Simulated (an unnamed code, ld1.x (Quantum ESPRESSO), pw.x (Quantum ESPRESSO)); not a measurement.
**Equation-of-state test of one ultrasoft potential (Ti)**

- Element: titanium
- Generator: ld1.x (Quantum ESPRESSO) 7.5
- Type: ultrasoft
- Functional: PBE
- Relativity: scalar-relativistic
- Frozen core: [Ne]
- Valence charge: 12
- Reference configuration: 3s2 3p6 3d2 4s2 4p0
- Partial waves: 3s (bound): rcut 1.35, rcutus 1.65 bohr; 4s (bound): rcut 1.35, rcutus 1.65 bohr; 3p (bound): rcut 1.50, rcutus 1.85 bohr; 4p (bound, empty): rcut 1.50, rcutus 1.85 bohr; 3d (bound): rcut 2.45, rcutus 2.85 bohr; 3d channel at 0.46 Ry: rcut 2.45, rcutus 2.85 bohr
- Local potential: all-electron potential smoothed inside 2.25 bohr (lloc = -1)
- Core correction: none
- Augmentation charge: PSQ, radius 1.30 bohr

Crystal test: fcc Ti in pw.x 7.5, no spin, 14³ k-points, Fermi–Dirac smearing 0.01 Ry, cutoffs 55/480 Ry. The reference is all-electron LAPW (unnamed code) with the same functional, mesh and smearing; V0 and B0 come from Birch–Murnaghan fits to the pressures at five volumes. Errors are pseudo minus all-electron; Δ is the rms difference of the E(V) curves that follow from these fits, minima aligned, over ±6 % about the mean V0. Mesh and smearing are coarse, so the numbers serve the comparison and aren't converged zero-temperature values; the lattice is a test structure that the element need not adopt.

All-electron: a0 = 4.119 Å (V0 = 17.47 Å³/atom), B0 = 106.1 GPa.

**Question.** How far does the potential miss the all-electron equation of state?

**Answer.** mean pressure error (GPa): -2.90; a0 (Å): 4.087; a0 error (%): -0.76; B0 error (%): +19.6; Δ (meV/atom): 10.2. This is a poor potential for the solid. Atomic configuration tests: 2 of 7 tests not solved or not reliable.

```json
{"V (Å³/atom)": "16.608", "P all-electron (GPa)": "5.83", "P pseudo (GPa)": "3.59"}
{"V (Å³/atom)": "17.045", "P all-electron (GPa)": "2.70", "P pseudo (GPa)": "0.20"}
{"V (Å³/atom)": "17.482", "P all-electron (GPa)": "-0.10", "P pseudo (GPa)": "-2.94"}
{"V (Å³/atom)": "17.919", "P all-electron (GPa)": "-2.60", "P pseudo (GPa)": "-5.85"}
{"V (Å³/atom)": "18.356", "P all-electron (GPa)": "-4.83", "P pseudo (GPa)": "-8.52"}
```

**Question.** At the middle volume, how do free energy and pressure move when the wave cutoff is lowered (ecutrho held at 480 Ry)?

**Answer.**

```json
{"cutoff (Ry)": "25", "shift of F (meV/atom)": "+671.1", "shift of P (GPa)": "-7.60"}
{"cutoff (Ry)": "33", "shift of F (meV/atom)": "+115.2", "shift of P (GPa)": "-5.44"}
{"cutoff (Ry)": "44", "shift of F (meV/atom)": "+7.4", "shift of P (GPa)": "+0.01"}
```

The run at the middle volume (104 k-points, 17 iterations) took about 32 s on one core of a shared host (Neoverse-V1, 32 threads, 247 GiB, load 17).
